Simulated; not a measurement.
Crystal: HfGe.

```xyz
2
Lattice="3.5958 0.0000 0.0000 0.0000 3.5958 0.0000 0.0000 0.0000 3.5958" Properties=species:S:1:pos:R:3 pbc="T T T"
Hf    0.0000    0.0000    0.0000
Ge    1.7979    1.7979    1.7979
```

The cell was built by a generator and needn't be a form met in nature.

| Item | Value |
| --- | --- |
| Program | unnamed code |
| Task | single point |
| Functional | PBE |
| Potentials or basis | all-electron LAPW, scalar-relativistic |
| Cutoff | 191 eV (chosen from the basis error) |
| Basis error allowed | 0.001 eV/atom |
| k mesh | 7 × 7 × 7 |
| Occupations | fermi-dirac, width 0.05 eV |
| Spin | no spin polarisation |

On this cell: pressure -15.7 GPa; largest force zero by symmetry; band gap on the k mesh none (metal or under the smearing width).

The same run follows on a disturbed copy (atoms moved at random, drawn with an rms of 0.05 Å):

```
Hf Ge
1.0
     3.59577    0.00000    0.00000
     0.00000    3.59577    0.00000
     0.00000    0.00000    3.59577
Hf Ge
1 1
Direct
  0.99665 0.00352 0.01424
  0.49547 0.50426 0.49688
```

Task: What changes?

Result: The energy (extrapolated to zero smearing) moves by +0.7 meV/atom; pressure -15.6 GPa; largest force 0.045 eV/Å; band gap on the k mesh none (metal or under the smearing width).

Forces on the atoms (eV/Å):
```
Hf  -0.003  0.002 -0.045
Ge   0.003 -0.002  0.045
```

Stress tensor (GPa, compression positive):
```
-15.59   0.00   0.00
  0.00 -15.59   0.00
  0.00   0.00 -15.74
```

Caveats: so large a pressure means that the cell lies far from this level's equilibrium, or that cutoff or potentials fall short (some runs).

Of two timed runs behind this (PBE single point; inputs of 2 atoms), the shorter took 15 s of wall time and the longer 2.7 min, on one thread of Intel Xeon at 2.5 GHz (Skylake/Cascade Lake). Launch command: `dft run input.yaml --threads 1 --pin off --max-ram 3072MiB --backend cpu --events-out ev --progress --plain --runs-dir out`. The hosts were shared, so the times are rough. The program was a development build.
